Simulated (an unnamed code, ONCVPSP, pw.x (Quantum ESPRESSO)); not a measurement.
pw.x on diamond Os: one setting changed

Potential: optimised norm-conserving Vanderbilt (ONCV), ONCVPSP 4.0.1.1 (patched build), PBE; core [Kr] 4d10 4f14 5s2, reference 5p6 5d6.5 6s1.5; waves: 6s: rc 2.50 bohr, ncon 4, nbas 7, qcut 2.2 1/bohr, 2 projectors, debl 2.4 Ha; 5p: rc 1.70 bohr, ncon 4, nbas 8, qcut 7.7 1/bohr, 2 projectors, debl 3.6 Ha; 5d: rc 1.70 bohr, ncon 3, nbas 8, qcut 10.7 1/bohr, local; local part: the d channel; core correction: Teter function, fcfact 5.75, rcfact 1.5.

The reference run (k-mesh 8³, cutoffs 75/300 Ry, Fermi–Dirac 0.01 Ry, mixing_beta 0.4, conv_thr 1e-9, no spin) gives -1.23 GPa at 21.376 Å³/atom, where all-electron LAPW gives 0.80 GPa. This run, with its own iteration cap, changes k-mesh points per axis to 1, a wrong or extreme entry chosen on purpose.

```
&control
  calculation='scf', prefix='x', pseudo_dir='./', outdir='./tmp', tstress=.true., disk_io='none'
/
&system
  ibrav=0, nat=2, ntyp=1, ecutwfc=75, ecutrho=300, nbnd=23,
  occupations='smearing', smearing='fd', degauss=0.01
/
&electrons
  conv_thr=1e-09, mixing_beta=0.4, electron_maxstep=70
/
ATOMIC_SPECIES
Os 1.0 Os.UPF
CELL_PARAMETERS angstrom
  0.00000000 2.77529283 2.77529283
  2.77529283 0.00000000 2.77529283
  2.77529283 2.77529283 0.00000000
ATOMIC_POSITIONS crystal
Os 0.0000 0.0000 0.0000
Os 0.2500 0.2500 0.2500
K_POINTS automatic
1 1 1 0 0 0
```

```bash
pw.x < Os.scf.in > Os.scf.out
```

**Question.** How does the run end?

**Answer.** It converges in 8 iterations; the free energy moves by -1.90 eV/atom and the pressure by -3.65 GPa. The result is not a property of the crystal.

```
Message from routine setup:
     using ibrav=0 with symmetry is DISCOURAGED, use correct ibrav instead
     lattice parameter (alat)  =       7.4169  a.u.
     unit-cell volume          =     288.5048 (a.u.)^3
     number of electrons       =        28.00
     number of Kohn-Sham states=           23
     kinetic-energy cutoff     =      75.0000  Ry
     charge density cutoff     =     300.0000  Ry
     scf convergence threshold =      1.0E-09
     Exchange-correlation= PBE
     number of k points=     1  Fermi-Dirac smearing, width (Ry)=  0.0100
     iteration #  1     ecut=    75.00 Ry     beta= 0.40
     total energy              =    -306.30264537 Ry
     estimated scf accuracy    <       0.05988539 Ry
     iteration #  2     ecut=    75.00 Ry     beta= 0.40
     total energy              =    -306.30135155 Ry
     estimated scf accuracy    <       0.01743412 Ry
     iteration #  3     ecut=    75.00 Ry     beta= 0.40
     total energy              =    -306.30213965 Ry
     estimated scf accuracy    <       0.00069013 Ry
     [... 2 iterations left out ...]
     iteration #  6     ecut=    75.00 Ry     beta= 0.40
     total energy              =    -306.30221613 Ry
     estimated scf accuracy    <       0.00000031 Ry
     iteration #  7     ecut=    75.00 Ry     beta= 0.40
     total energy              =    -306.30221622 Ry
     estimated scf accuracy    <       0.00000009 Ry
     iteration #  8     ecut=    75.00 Ry     beta= 0.40
     the Fermi energy is    14.1913 ev
!    total energy              =    -306.30221624 Ry
     estimated scf accuracy    <          6.3E-10 Ry
     smearing contrib. (-TS)   =      -0.03819085 Ry
     The total energy is F=E-TS. E is the sum of the following terms:
     one-electron contribution =     -74.50952046 Ry
     hartree contribution      =      54.24788566 Ry
     xc contribution           =     -84.68602359 Ry
     ewald contribution        =    -201.31636699 Ry
     convergence has been achieved in   8 iterations
          total   stress  (Ry/bohr**3)                   (kbar)     P=      -48.87
     Message from routine punch:
     Nothing written, as per user request (disk_io='none')
```

The run took about 3.3 s on one core of a shared host (Neoverse-N1, 64 threads, 124 GiB, load 53).

Quantum ESPRESSO was version 7.5.
